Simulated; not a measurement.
# LaN (zincblende): equation of state and elastic constants

An exercise on one series of results from a longer session: the logs are not shown, and one member is left open.

Method: DFT PBE, scalar-relativistic, plane waves, PAW.

4 further runs of the same task are left out: 1 that didn't finish, 3 set aside as unsound or not needed.

## Starting point

It takes space group F-43m (No. 216, cubic). Conventional cell: a = 5.613 Å, b = 5.613 Å, c = 5.613 Å, α = 90.00°, β = 90.00°, γ = 90.00°. La (site symmetry -43m) is surrounded by 4 N at 2.43 Å. N (site symmetry -43m) has 4 La at 2.43 Å as nearest neighbours.

Structure file:

```
La N
1.0
     0.00000    2.80646    2.80646
     2.80646    0.00000    2.80646
     2.80646    2.80646    0.00000
La N
1 1
Direct
  0.00000 0.00000 0.00000
  0.25000 0.25000 0.25000
```

This cell comes from an earlier session at PBE: 22.104 Å³/atom at 0.00 GPa, on a 10×10×10 mesh.

Volume factors to run: 0.980, 1.020, 0.960, 1.040, 1.070, 1.100, 0.945.

The first run:

Input file input.yaml:

```yaml
crystal:
  lattice:
    - [0.0, 2.7876240313, 2.7876240313]
    - [2.7876240313, 0.0, 2.7876240313]
    - [2.7876240313, 2.7876240313, 0.0]
  atoms:
    - { symbol: La, position: [0.0, 0.0, 0.0] }
    - { symbol: "N", position: [0.25, 0.25, 0.25] }
basis:
  ecutwfc: 420
  ecutrho_ratio: 4
kpoints:
  mp_grid: { grid: [10, 10, 10] }
hamiltonian:
  xc: pbe
scf:
  occupations: { method: gaussian, width: 0.05 }
output:
  forces: true
  stress: true
  eigenvalues: true
```

Command:

```sh
$ dft run input.yaml --threads 2 --pin off --max-ram 2662MiB --backend cpu --events-out ev --progress --plain --runs-dir out
```

Among the steps run: Volume × 0.980; Scaling the volume by 1.020; Scaling the volume by 0.960; At 1.040 of the relaxed volume; At 1.070 of the relaxed volume; At 1.100 of the relaxed volume; Scaling the volume by 0.945.

One of the session's tables, all rows but one given; the rest of the session is left out.

It belongs to the step «The fit». 

| volume (Å³/atom) | energy (meV/atom) | pressure (GPa) | gap (eV) |
| --- | --- | --- | --- |
| 20.889 | 19.63 | 5.40 | 1.20 |
| 21.220 | 10.15 | 3.79 | 1.19 |
| 21.662 | 2.46 | 1.81 | 1.18 |
| 22.104 | 0.00 | 0.00 | 1.17 |
| 22.546 | 2.32 | -1.65 | 1.16 |
| 22.988 | ? | ? | ? |
| 23.652 | 26.22 | -5.15 | 1.12 |
| 24.315 | 51.22 | -6.89 | 1.10 |

Estimate the missing values for volume (Å³/atom) = 22.988.

Worked estimate for «energy (meV/atom)». A straight line through the neighbours (22.546, 2.32) and (23.652, 26.22) gives 2.32 + (26.22 − 2.32) × (22.988 − 22.546) / (23.652 − 22.546) = 11.87; a parabola fitted to 4 rows on both sides gives 9.13.

As computed: energy (meV/atom): 8.97; pressure (GPa): -3.15; gap (eV): 1.14. In «energy (meV/atom)» the line misses by +2.90 and the parabola by +0.16.

Wall time of the runs with 2 atoms in the input, where recorded: PBE single point (8 runs), 2.2 to 20 s each; PBE elastic-constant run, 66 s. They ran on 2 threads of Arm Neoverse N1. Each time covers all that its run computed. The hosts were shared, and the program was a development build.
